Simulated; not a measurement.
Method: DFT PBE, scalar-relativistic, plane waves, PAW. Cutoff 420 eV, Γ-centred 18×18×18 mesh (4-atom cell), Gaussian smearing of 0.10 eV, no spin polarisation.

The zero of energy is the elements' standard structures at the same level; no fitted shifts are applied.

Question: Propose a candidate for a trigonal metal made of Al and Cu, with a formation energy near −0.05 eV/atom and about 15 Å³ per atom, in a cell of 4 atoms. Its symmetry should be R-3m (No. 166).

Answer: Al₃Cu, space group R-3m (No. 166). Al on a site of symmetry 3m is surrounded by 3 Cu at 2.60 Å and 9 Al at 2.83–2.86 Å; around Al on a site of symmetry -3m lie 12 Al at 2.83–2.86 Å; around Cu lie 6 Al at 2.60 Å and 6 Cu at 2.86 Å.

```cif
data_structure
_symmetry_space_group_name_H-M 'R-3m:H'
_symmetry_Int_Tables_number 166
_cell_length_a 2.8564
_cell_length_b 2.8564
_cell_length_c 25.8188
_cell_angle_alpha 90.000
_cell_angle_beta 90.000
_cell_angle_gamma 120.000
_cell_volume 182.43
loop_
_atom_site_label
_atom_site_type_symbol
_atom_site_symmetry_multiplicity
_atom_site_Wyckoff_symbol
_atom_site_fract_x
_atom_site_fract_y
_atom_site_fract_z
_atom_site_occupancy
Al1 Al 6 c 0.00000 0.00000 0.75555 1
Al2 Al 3 a 0.00000 0.00000 0.00000 1
Cu1 Cu 3 b 0.66667 0.33333 0.83333 1
```

- Volume per atom: 15.20 Å³
- Density: 3.95 g/cm³
- Energy over the elements: −0.05 eV/atom
- Gap on the 18×18×18 mesh of the 4-atom cell: 0 eV (a metal)

The cell was found from a structure generator's guess, not taken from experiment. Other answers may fit too; this one was computed.

A structure relaxed within its symmetry needn't be a true minimum.

Wall-clock times with 4 atoms in the input, where recorded: PBE single point, 6.8 s; PBE cell relaxation (2 runs), 41 s to 6.6 min each. They ran on one thread of Intel Xeon at 2.5 GHz (Skylake/Cascade Lake). Launch command: `dft run input.yaml --threads 1 --pin off --max-ram 2560MiB --backend cpu --events-out ev --progress --plain --runs-dir out`. Each time covers all that its run computed. The hosts were shared with other jobs. The program was a development build.
